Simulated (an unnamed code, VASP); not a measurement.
# Cross-check of Ga31P32 (V_Ga) between VASP and the unnamed code, part 2 of 2

One calculation is typed for both programs; each brings its own data sets. How far apart do they land? Of the first pair: The structure shown is the start of the unnamed-code relaxation below; VASP solves that cell, so the two are compared at the walk's first step.

VASP 6.6.1 and the unnamed code.

So far. Step 3 (VASP: single point, PBE, start cell, pair 1): The run ends at a pressure of 0.09 GPa, with forces up to 1.1 eV/Å.

## Step 6: VASP: single point, PBE, relaxed atoms in a fixed cell, pair 2

Level of this step: PBE, spin-polarised from a ferromagnetic start; plane waves and PAW (Ga_d, P) (VASP).

The same cell, functional, mesh and smearing now go to VASP, with its own data sets.

File INCAR:

```
SYSTEM = Ga31P32
PREC = Accurate
ENCUT = 400
EDIFF = 1E-06
NELM = 200
ISMEAR = -1
SIGMA = 0.01
LREAL = Auto
ALGO = Normal
GGA = PE
NBANDS = 328
ISPIN = 2
MAGMOM = 0 0 0 0 0.01 0 0 0 0.01 0 0 0 -0 0 0 0 0.01 0 0 0 -0 0 0 0 -0 0 0 0 0 0 0 0.04 0.04 0.04 0.22 0.02 0.01 0.01 0.01 0.01 0.02 0.01 0.01 0.04 0.04 0.22 0.04 0.01 0.01 0.02 0.01 0.04 0.22 0.04 0.04 0.22 0.04 0.04 0.04 0.01 0.01 0.01 0.02
LORBIT = 11
LWAVE = .FALSE.
LCHARG = .FALSE.
ISIF = 2
NUPDOWN = 3
LASPH = .TRUE.
GGA_COMPAT = .FALSE.
NCORE = 2
```

File POSCAR:

```
Ga31P32
1.0
   11.0119680600      0.0000000000      0.0000000000
    0.0000000000      0.0000000000    -11.0119680600
    0.0000000000     11.0119680600      0.0000000000
Ga P
31 32
Direct
    0.0000541232      0.9991496355      0.9998123961
    0.9998820928      0.2494968515      0.2501720313
    0.2504009386      0.9989824815      0.2501617146
    0.2504297762      0.2495125321      0.9996199428
    0.0000593315      0.9991622338      0.4998391072
    0.0002629604      0.2495330470      0.7494647523
    0.2504337100      0.9993177551      0.7494339426
    0.2525929539      0.2516798871      0.4984844885
    0.0000545044      0.4991057312      0.9998081538
    0.0002160277      0.7487854011      0.2501951874
    0.2525795936      0.4978365884      0.2523423805
    0.2503874220      0.7487726824      0.9999599134
    0.0000404781      0.4991412509      0.4998160558
    0.9998865922      0.7487775273      0.7494470969
    0.2525941480      0.5004791740      0.7472797485
    0.2525892441      0.7466145645      0.5011321225
    0.5000309953      0.9991537782      0.9998169121
    0.4987353094      0.2516507805      0.2523491824
    0.7496693230      0.9993108832      0.2501846679
    0.7496919301      0.2494933821      0.9999924811
    0.5000481750      0.9991234722      0.4998100360
    0.5013913245      0.2516546930      0.7472675929
    0.7497090773      0.9989856140      0.7494809619
    0.7475354422      0.2516564786      0.5011361690
    0.5000502157      0.4991187067      0.9997979146
    0.5013320407      0.7466265437      0.2522963508
    0.7475359229      0.5004249867      0.2523161270
    0.7496948918      0.7487720771      0.9996618908
    0.4987748499      0.7466227452      0.7473068520
    0.7475244642      0.4978008280      0.7472910807
    0.7475356045      0.7466331614      0.4985172610
    0.1252538003      0.1243411624      0.3745246314
    0.1252744844      0.3738255602      0.1250220932
    0.3747467541      0.1243604971      0.1250280053
    0.3779396463      0.3770147161      0.3776668836
    0.1250675042      0.1241324135      0.8748165266
    0.1255397151      0.3742532090      0.6247209960
    0.3751513169      0.1246102891      0.6247074827
    0.3751532833      0.3742134196      0.8743143822
    0.1255236393      0.6240516448      0.3749124477
    0.1250417390      0.8741332458      0.1248126198
    0.3751204567      0.6240328846      0.1252550599
    0.3751292586      0.8736680519      0.3748887180
    0.1252388975      0.6244098552      0.8746068976
    0.1252707313      0.8739329729      0.6251170097
    0.3779205413      0.6213187691      0.6219864031
    0.3747502118      0.8739318866      0.8746085242
    0.6249596769      0.1246016269      0.3749213318
    0.6249520197      0.3742103849      0.1252812073
    0.8750391917      0.1241295320      0.1248272877
    0.8745802475      0.3742134649      0.3749001057
    0.6253390305      0.1243371192      0.8746219459
    0.6221996766      0.3769886104      0.6219459633
    0.8748647736      0.1243694233      0.6251468037
    0.8748437957      0.3738274817      0.8746146611
    0.6222503041      0.6213576028      0.3775941417
    0.6253374984      0.8739404290      0.1250098484
    0.8748658475      0.6244293950      0.1250242025
    0.8748393885      0.8739528481      0.3745359856
    0.6249797001      0.6240335743      0.8743611899
    0.6249814669      0.8736835754      0.6247474493
    0.8745695647      0.6240436311      0.6247338518
    0.8750588355      0.8741279355      0.8748284643
```

File KPOINTS:

```
Automatic mesh
0
Gamma
1 1 1
0 0 0
```

Potentials, in the order of the species: Ga_d and P (PBE family, release 64).

Launch:

```console
mpirun -np 8 vasp_gam
```

Numbers of over 12 decimals in the logs are rounded to 6 here.

Log:

```text
[... set-up lines as in an earlier step ...]
 entering main loop
       N       E                     dE             d eps       ncg     rms          rms(c)
DAV:   1     0.906913010888E+04    0.90691E+04   -0.19805E+05  1432   0.251E+03
DAV:   2     0.212128486914E+04   -0.69478E+04   -0.67270E+04  1320   0.705E+02
DAV:   3     0.121486501285E+02   -0.21091E+04   -0.19884E+04  1664   0.246E+02
DAV:   4    -0.270975100541E+03   -0.28312E+03   -0.27246E+03  1624   0.869E+01
[...]
DAV:  17    -0.280693997524E+03   -0.54806E-05   -0.58923E-05  1408   0.484E-02    0.689E-03
DAV:  18    -0.280694000833E+03   -0.33086E-05   -0.41328E-05  1920   0.182E-02    0.279E-03
DAV:  19    -0.280694001045E+03   -0.21241E-06   -0.15763E-06   816   0.731E-03
   1 F= -.28069400E+03 E0= -.28069400E+03  d E =-.539568E-12  mag=     3.0000
```

Parts of OUTCAR (step 6):

```text
  FREE ENERGIE OF THE ION-ELECTRON SYSTEM (eV)
  ---------------------------------------------------
  free  energy   TOTEN  =      -280.6940010449 eV

  energy  without entropy=     -280.6940010449  energy(sigma->0) =     -280.69400104

 magnetization (x)
# of ion       s       p       d       tot
------------------------------------------
    1       -0.001   0.001   0.003   0.002
    2       -0.001  -0.000   0.002   0.001
    3       -0.001  -0.000   0.002   0.001
    4       -0.001  -0.000   0.002   0.001
    5       -0.003   0.009   0.006   0.011
    6       -0.001  -0.000   0.002   0.001
    7       -0.001  -0.000   0.002   0.001
    8       -0.002   0.004   0.006   0.008
    9       -0.003   0.009   0.006   0.011
   10       -0.001  -0.000   0.002   0.001
   11       -0.002   0.004   0.006   0.008
   12       -0.001  -0.000   0.002   0.001
   13       -0.001  -0.001   0.001   0.000
[...]
--------------------------------------------------
tot          0.036   1.476   0.128   1.640

[... 1 part as in an earlier step ...]
```

The run ends at a pressure of -0.27 GPa, with forces up to 0.0055 eV/Å.

## Step 7: Comparison

What differs besides the data sets and the points named for the pairs above, as far as they apply: site moments are counted in spheres of each program's own size. Total energies have different zeros and are not compared.

Compared:

```tsv
quantity	unnamed code	VASP	difference
total moment, fixed by the input (μB)	3.00	3.00	0.00
moment on P56 (μB)	0.22	0.21	+0.02
moment on P53 (μB)	0.22	0.21	+0.02
moment on P46 (μB)	0.22	0.21	+0.02
moment on P35 (μB)	0.22	0.21	+0.02
```

The largest component of a force difference here is 4 meV/Å.

## Step 8: unnamed code: single point, PBE, pair 3

With cell and atoms fixed, the geometry can't cause a difference; cores, projectors, grids and the points listed under the comparison can.

The cell is taken from a series of runs on this material, whose earlier steps may have relaxed, scaled, displaced or heated it; both programs get it as it stands.

File input.yaml:

```yaml
crystal:
  lattice:
    - [11.01196805, 0.0, 0.0]
    - [0.0, 0.0, -11.01196805]
    - [0.0, 11.01196805, 0.0]
  atoms:
    - { symbol: Ga, position: [0.00020257236, 0.00023561377, 0.00016437355] }
    - { symbol: Ga, position: [1.541166e-05, 0.25047323141, 0.25049902612] }
    - { symbol: Ga, position: [0.25053707348, 0.0001342847, 0.2504692114] }
    - { symbol: Ga, position: [0.25059989522, 0.25048955521, -3.812602e-05] }
    - { symbol: P, position: [0.12545134202, 0.12547506317, 0.37494240424] }
    - { symbol: P, position: [0.12527560272, 0.37486638214, 0.12520786575] }
    - { symbol: P, position: [0.37501498349, 0.12554531314, 0.12546495933] }
    - { symbol: P, position: [0.37943962708, 0.38025835689, 0.37953970725] }
    - { symbol: Ga, position: [0.00026686681, 0.00041385817, 0.50014103034] }
    - { symbol: Ga, position: [0.00046162911, 0.25061499819, 0.74975436309] }
    - { symbol: Ga, position: [0.25089279402, 0.00062188627, 0.74951743659] }
    - { symbol: Ga, position: [0.2533062294, 0.25349003396, 0.49757138569] }
    - { symbol: P, position: [0.12531593039, 0.1251881455, 0.87506104824] }
    - { symbol: P, position: [0.12582568533, 0.37523830761, 0.62486689752] }
    - { symbol: P, position: [0.37540275724, 0.12622435114, 0.62479268903] }
    - { symbol: P, position: [0.37543628257, 0.3752833981, 0.8746404779] }
    - { symbol: Ga, position: [0.0002648979, 0.49999809709, 0.00023838082] }
    - { symbol: Ga, position: [0.00037895399, 0.74984206421, 0.25065008508] }
    - { symbol: Ga, position: [0.25295232618, 0.49750117489, 0.25296508337] }
    - { symbol: Ga, position: [0.25071395731, 0.74979330095, 0.00034950016] }
    - { symbol: P, position: [0.12578169792, 0.62496063715, 0.37504162277] }
    - { symbol: P, position: [0.12522623998, 0.87521234736, 0.12516363946] }
    - { symbol: P, position: [0.37508691961, 0.62491494646, 0.12578696292] }
    - { symbol: P, position: [0.37531127322, 0.87479554243, 0.37525867754] }
    - { symbol: Ga, position: [0.00024748121, 0.50036389223, 0.50021449563] }
    - { symbol: Ga, position: [0.00014313264, 0.74988752876, 0.74976933019] }
    - { symbol: Ga, position: [0.25271149702, 0.50146270475, 0.74761904564] }
    - { symbol: Ga, position: [0.25269219176, 0.74756766284, 0.50136613366] }
    - { symbol: P, position: [0.12544143413, 0.62551718868, 0.87502302998] }
    - { symbol: P, position: [0.12554840907, 0.8751553427, 0.62537547634] }
    - { symbol: P, position: [0.3779218395, 0.62275381877, 0.62267316906] }
    - { symbol: P, position: [0.37507476685, 0.87519851562, 0.87498452437] }
    - { symbol: Ga, position: [0.50015447371, 0.00040304427, 0.0002387623] }
    - { symbol: Ga, position: [0.4976669838, 0.25355262571, 0.25339926648] }
    - { symbol: Ga, position: [0.7495291329, 0.00061965387, 0.25082033079] }
    - { symbol: Ga, position: [0.74971952807, 0.25061194765, 0.00042839019] }
    - { symbol: P, position: [0.62485025625, 0.12622079756, 0.37539822333] }
    - { symbol: P, position: [0.62487985612, 0.37525991207, 0.12584427841] }
    - { symbol: P, position: [0.87505337566, 0.12519379035, 0.12525029092] }
    - { symbol: P, position: [0.87473203608, 0.37527140424, 0.37536473329] }
    - { symbol: Ga, position: [0.50023668791, 0.00042886931, 0.5002112025] }
    - { symbol: Ga, position: [0.50215112593, 0.25335905479, 0.74709836098] }
    - { symbol: Ga, position: [0.74984518195, 0.00019475249, 0.74983821114] }
    - { symbol: Ga, position: [0.74726108151, 0.25331538153, 0.5021300862] }
    - { symbol: P, position: [0.62537644517, 0.12558997915, 0.8749156387] }
    - { symbol: P, position: [0.62186451565, 0.37962422818, 0.62172130903] }
    - { symbol: P, position: [0.87497370916, 0.12557698957, 0.62541465805] }
    - { symbol: P, position: [0.87524344399, 0.37493835692, 0.87524684299] }
    - { symbol: Ga, position: [0.50023721568, 0.50034543102, 0.00022209877] }
    - { symbol: Ga, position: [0.50143480121, 0.74747045157, 0.25274407051] }
    - { symbol: Ga, position: [0.7476643894, 0.50150315817, 0.25273488118] }
    - { symbol: Ga, position: [0.74977976466, 0.74986691332, 0.00010647359] }
    - { symbol: P, position: [0.62269893301, 0.62266642107, 0.37807602528] }
    - { symbol: P, position: [0.625368098, 0.87511407493, 0.12552180613] }
    - { symbol: P, position: [0.87504508889, 0.62553543609, 0.12541595113] }
    - { symbol: P, position: [0.8750370129, 0.87527322242, 0.37501852977] }
    - { symbol: Ga, position: [0.49901809279, 0.74769108833, 0.74777838227] }
    - { symbol: Ga, position: [0.74780256511, 0.49806150742, 0.7477142668] }
    - { symbol: Ga, position: [0.74788938723, 0.74772978096, 0.49884857975] }
    - { symbol: P, position: [0.62535752212, 0.62508416013, 0.87473885412] }
    - { symbol: P, position: [0.62519932554, 0.87483461514, 0.62512820988] }
    - { symbol: P, position: [0.87479238022, 0.62513472764, 0.62531766891] }
    - { symbol: P, position: [0.87521068916, 0.87526900227, 0.87520152896] }
  host:
    repeats: [2, 2, 2]
    atoms:
      - { symbol: Ga, position: [0.0, 0.0, 0.0] }
      - { symbol: Ga, position: [0.0, 0.5, 0.5] }
      # ... 6 more atoms of the perfect host
basis:
  ecutwfc: 420
  xc_grid: 2
hamiltonian:
  xc: pbe
kpoints:
  mp_grid: { grid: [1, 1, 1] }
magnetization:
  spin_polarized: true
  initial_magnetization: 3
  spin_locking: { lock_magnetization: hard }
scf:
  occupations: { method: fermi_dirac, width: 0.01 }
  max_iter: 60
output:
  forces: true
  charged_corrections:
    epsilon: 10.63
    static_epsilon: 12.86
    defect_position: [0.5, 0.5, 0.5]
checkpoint:
  read: "../q0_M3.relax_smeared.run"
  write: "../cc0.q0_M3.l0.75.run"
  compress: false
  write_wavefunctions: false
  write_every: 100000
```

Launch:

```console
dft run input.yaml --threads 8 --pin off --max-ram 14131MiB --backend cpu --events-out ev --progress --plain --runs-dir out
```

Log:

```text
[...]
atom  29  P     -0.00191252    -0.00137021     0.00789705
  atom  30  P     -0.00468134     0.00252275     0.00652534
[...]
atom  60  P     -0.00423956    -0.01097401     0.01789306
  atom  61  P     -0.00576509    -0.00874398     0.00954264
  atom  62  P     -0.01082264    -0.00646875     0.01736977
  atom  63  P     -0.00132202    -0.00269177     0.00624095
  max |Σ_I F_I| component: 5.70e-5 eV/Å
--- Band table (eV) ---
  k-point 0 ↑: bands = [... 278 lower, 6.0360, 6.0383, 6.6119, 6.6199, 6.6230, 8.1087, 8.1127, 8.1150, ... 60 higher]
  k-point 0 ↓: bands = [... 278 lower, 6.2823, 6.2892, 6.8799, 6.9051, 6.9167, 8.1309, 8.1393, 8.1414, ... 60 higher]
```

It took 37 s on 8 threads of Arm Neoverse N1, shared host; peak memory 2.7 GiB.

## Step 9: VASP: single point, PBE, pair 3

The same cell, functional, mesh and smearing now go to VASP, with its own data sets.

File INCAR:

```
SYSTEM = Ga31P32
PREC = Accurate
ENCUT = 400
EDIFF = 1E-06
NELM = 200
ISMEAR = -1
SIGMA = 0.01
LREAL = Auto
ALGO = Normal
GGA = PE
NBANDS = 328
ISPIN = 2
MAGMOM = 0 0 0 0 0.01 0 0 0 0.01 0 0 0 -0 0 0 0 0.01 0 0 0 0 0 0 0 -0 0 0 0 0 0 0 0.04 0.04 0.04 0.21 0.03 0.01 0.01 0.01 0.01 0.03 0.01 0.01 0.05 0.05 0.22 0.05 0.01 0.01 0.03 0.01 0.04 0.22 0.04 0.04 0.22 0.05 0.05 0.04 0.01 0.01 0.01 0.03
LORBIT = 11
LWAVE = .FALSE.
LCHARG = .FALSE.
ISIF = 2
NUPDOWN = 3
LASPH = .TRUE.
GGA_COMPAT = .FALSE.
NCORE = 2
```

File POSCAR:

```
Ga31P32
1.0
   11.0119680541      0.0000000000      0.0000000000
    0.0000000000      0.0000000000    -11.0119680541
    0.0000000000     11.0119680541      0.0000000000
Ga P
31 32
Direct
    0.0002025724      0.0002356138      0.0001643736
    0.0000154117      0.2504732314      0.2504990261
    0.2505370735      0.0001342847      0.2504692114
    0.2505998952      0.2504895552      0.9999618740
    0.0002668668      0.0004138582      0.5001410303
    0.0004616291      0.2506149982      0.7497543631
    0.2508927940      0.0006218863      0.7495174366
    0.2533062294      0.2534900340      0.4975713857
    0.0002648979      0.4999980971      0.0002383808
    0.0003789540      0.7498420642      0.2506500851
    0.2529523262      0.4975011749      0.2529650834
    0.2507139573      0.7497933009      0.0003495002
    0.0002474812      0.5003638922      0.5002144956
    0.0001431326      0.7498875288      0.7497693302
    0.2527114970      0.5014627048      0.7476190456
    0.2526921918      0.7475676628      0.5013661337
    0.5001544737      0.0004030443      0.0002387623
    0.4976669838      0.2535526257      0.2533992665
    0.7495291329      0.0006196539      0.2508203308
    0.7497195281      0.2506119477      0.0004283902
    0.5002366879      0.0004288693      0.5002112025
    0.5021511259      0.2533590548      0.7470983610
    0.7498451820      0.0001947525      0.7498382111
    0.7472610815      0.2533153815      0.5021300862
    0.5002372157      0.5003454310      0.0002220988
    0.5014348012      0.7474704516      0.2527440705
    0.7476643894      0.5015031582      0.2527348812
    0.7497797647      0.7498669133      0.0001064736
    0.4990180928      0.7476910883      0.7477783823
    0.7478025651      0.4980615074      0.7477142668
    0.7478893872      0.7477297810      0.4988485798
    0.1254513420      0.1254750632      0.3749424042
    0.1252756027      0.3748663821      0.1252078657
    0.3750149835      0.1255453131      0.1254649593
    0.3794396271      0.3802583569      0.3795397073
    0.1253159304      0.1251881455      0.8750610482
    0.1258256853      0.3752383076      0.6248668975
    0.3754027572      0.1262243511      0.6247926890
    0.3754362826      0.3752833981      0.8746404779
    0.1257816979      0.6249606372      0.3750416228
    0.1252262400      0.8752123474      0.1251636395
    0.3750869196      0.6249149465      0.1257869629
    0.3753112732      0.8747955424      0.3752586775
    0.1254414341      0.6255171887      0.8750230300
    0.1255484091      0.8751553427      0.6253754763
    0.3779218395      0.6227538188      0.6226731691
    0.3750747668      0.8751985156      0.8749845244
    0.6248502562      0.1262207976      0.3753982233
    0.6248798561      0.3752599121      0.1258442784
    0.8750533757      0.1251937904      0.1252502909
    0.8747320361      0.3752714042      0.3753647333
    0.6253764452      0.1255899791      0.8749156387
    0.6218645157      0.3796242282      0.6217213090
    0.8749737092      0.1255769896      0.6254146580
    0.8752434440      0.3749383569      0.8752468430
    0.6226989330      0.6226664211      0.3780760253
    0.6253680980      0.8751140749      0.1255218061
    0.8750450889      0.6255354361      0.1254159511
    0.8750370129      0.8752732224      0.3750185298
    0.6253575221      0.6250841601      0.8747388541
    0.6251993255      0.8748346151      0.6251282099
    0.8747923802      0.6251347276      0.6253176689
    0.8752106892      0.8752690023      0.8752015290
```

KPOINTS is that of step 6.

Launch:

```console
mpirun -np 8 vasp_gam
```

Log:

```text
[... set-up lines as in an earlier step ...]
 entering main loop
       N       E                     dE             d eps       ncg     rms          rms(c)
DAV:   1     0.902853709702E+04    0.90285E+04   -0.19809E+05  1424   0.251E+03
DAV:   2     0.211361935155E+04   -0.69149E+04   -0.66866E+04  1320   0.709E+02
DAV:   3     0.741041113582E+01   -0.21062E+04   -0.19857E+04  1664   0.246E+02
DAV:   4    -0.272344618458E+03   -0.27976E+03   -0.26993E+03  1640   0.871E+01
[...]
DAV:  17    -0.280690649843E+03   -0.55706E-05   -0.45475E-05  1440   0.523E-02    0.451E-03
DAV:  18    -0.280690653007E+03   -0.31640E-05   -0.37741E-05  1840   0.187E-02    0.189E-03
DAV:  19    -0.280690653089E+03   -0.81607E-07   -0.10025E-06   800   0.569E-03
   1 F= -.28069065E+03 E0= -.28069065E+03  d E =-.932574E-12  mag=     3.0000
```

Parts of OUTCAR (step 9):

```text
  FREE ENERGIE OF THE ION-ELECTRON SYSTEM (eV)
  ---------------------------------------------------
  free  energy   TOTEN  =      -280.6906530885 eV

  energy  without entropy=     -280.6906530885  energy(sigma->0) =     -280.69065309

 magnetization (x)
# of ion       s       p       d       tot
------------------------------------------
    1       -0.001   0.001   0.003   0.002
    2       -0.001   0.000   0.003   0.001
    3       -0.001  -0.000   0.003   0.001
    4       -0.001   0.000   0.003   0.001
    5       -0.003   0.008   0.006   0.011
    6       -0.001   0.000   0.003   0.001
    7       -0.001   0.000   0.003   0.001
    8       -0.002   0.005   0.006   0.009
    9       -0.003   0.008   0.006   0.011
   10       -0.001   0.000   0.003   0.001
   11       -0.002   0.005   0.006   0.009
   12       -0.001   0.000   0.003   0.001
   13       -0.001  -0.001   0.001   0.000
[...]
--------------------------------------------------
tot          0.037   1.481   0.130   1.648

[... 1 part as in an earlier step ...]
```

The run ends at a pressure of -0.30 GPa, with forces up to 0.10 eV/Å.

## Step 10: Comparison

Compared:

```tsv
quantity	unnamed code	VASP	difference
total moment, fixed by the input (μB)	3.00	3.00	0.00
moment on P56 (μB)	0.22	0.21	+0.02
moment on P46 (μB)	0.23	0.21	+0.02
moment on P53 (μB)	0.21	0.20	+0.01
moment on P35 (μB)	0.21	0.19	+0.01
```

The largest component of a force difference here is 4 meV/Å.

## Step 11: Results

```json
{
  "r.m.s. force difference (single point, PBE, start cell, pair 1)": "0.65 % of the r.m.s. force",
  "difference in moment on P56 (single point, PBE, relaxed atoms in a fixed cell, pair 2)": "0.017 μB",
  "difference in moment on P46 (single point, PBE, pair 3)": "0.017 μB"
}
```

What this shows: The r.m.s. force difference is 0.65 % of the r.m.s. force (single point, PBE, start cell, pair 1), within the 3 % picked in this series as the mark of a large difference. 1 further pair of this series is not shown here. How closely two codes agree says nothing of how well the functional describes the real material.

[Lines on the potential files, build, host, timing and source positions are cut from VASP's logs without a mark.]

[Logs are printed without paths, hosts, clocks, repeated set-up lines and the standing remarks that a program may print on its own settings, such as how far it seeks lower states.]

[Hosts, paths, dates, database ids (printed as entryN), source tags and the programs' standing remarks are cut or masked in the printed files.]

[VASP runs that did not converge can be left out without a line of their own.]
